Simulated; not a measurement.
**Trial structures of HfSnGeAu3: starts and ends**

Method: DFT PBE, scalar-relativistic, plane waves, PAW. All cells share a 420 eV cutoff and Γ-centred k meshes spaced about 0.3 Å⁻¹ or finer (0.25 for metals, 2π included). No spin polarisation in the final relaxations.

Each guess was relaxed in cell and atoms at zero pressure, within the symmetry of its start. All energies are static (0 K, no zero-point motion). Coordination counts Au, Hf or Sn atoms around Ge (for each partner element, those within 1.25 times its shortest distance or 1.15 times the sum of covalent radii, where it is the nearest in units of that sum or under 1.3; a plus sign parts groups by distance over the sum of covalent radii).

```tsv
guess	made from	start group	V start (Å³/atom)	end group	V end (Å³/atom)	coordination at the end	gap on mesh (eV)	E over the lowest end (meV/atom)
1	LaAlCuNi3 type	P-6m2	21.6	P-6m2	21.7	Ge 3+3	0	50
2	LaAlCuNi3 type	P-6m2	21.6	P-6m2	21.4	Ge 12	0	4
3	random cell	P3m1	20.9	?	?	?	?	?
4	random cell	R3m	24.7	R3m	20.0	Ge 9	0	29
5	random cell	P3m1	25.3	P3m1	23.4	Ge 2+9	0	0
```

Guess 3 as it starts:

```
Hf Sn Ge Au
1.0
     4.33767    0.00000    0.00000
    -2.16883    3.75653    0.00000
     0.00000    0.00000    7.69293
Hf Sn Ge Au
1 1 1 3
Cartesian
  0.0000 0.0000 4.3133
  2.1688 1.2522 2.6578
  2.1688 1.2522 0.6271
  0.0000 0.0000 1.2247
  0.0000 2.5044 1.5592
  0.0000 0.0000 6.6667
```

**Question.** Fill in the missing row: what does this guess relax into, and where does it rank?

**Answer.** It ends in space group P3m1 (No. 156), with a = 4.544 Å, c = 8.281 Å, 24.7 Å³/atom and no gap. It lies 65 meV/atom over the lowest end, above guess 1 and so the highest of the set. Counting Au, Hf or Sn atoms around Ge, this end has Ge 3+1 and the lowest (guess 5) has Ge 2+9.

```
Hf Sn Ge Au
1.0
     4.54448    0.00000    0.00000
    -2.27224    3.93564    0.00000
     0.00000    0.00000    8.28088
Hf Sn Ge Au
1 1 1 3
Direct
  0.00000 0.00000 0.54115
  0.66667 0.33333 0.28259
  0.66667 0.33333 0.88449
  0.00000 0.00000 0.19220
  0.33333 0.66667 0.45225
  0.00000 0.00000 0.86346
```

The zero of energy is the elements' standard structures at the same level; no fitted shifts are applied. The references include grey tin.

**Question.** Is the lowest end bound against the elements?

**Answer.** Yes: its formation energy is −0.05 eV/atom. It lies below the elements, which doesn't yet make it stable against other compounds or structures.

The k mesh leaves some 4 meV/atom of noise in the energy of each metallic cell. Spin–orbit coupling, which can matter for Au and Hf, is left out. Cells relaxed within their symmetry can be saddle points. A lower structure may well exist outside this small set. Some types were kept out of the candidates beforehand, so the set may lack a known form.

Timing: 10 of the runs behind this (PBE cell relaxation; inputs of 6 atoms) took 70 s to 10 min of wall time each (median 2.9 min), on one thread of Arm Neoverse V1. Launch command: `dft run input.yaml --threads 1 --pin off --max-ram 2560MiB --backend cpu --events-out ev --progress --plain --runs-dir out`. The hosts were shared, and the program was a development build.
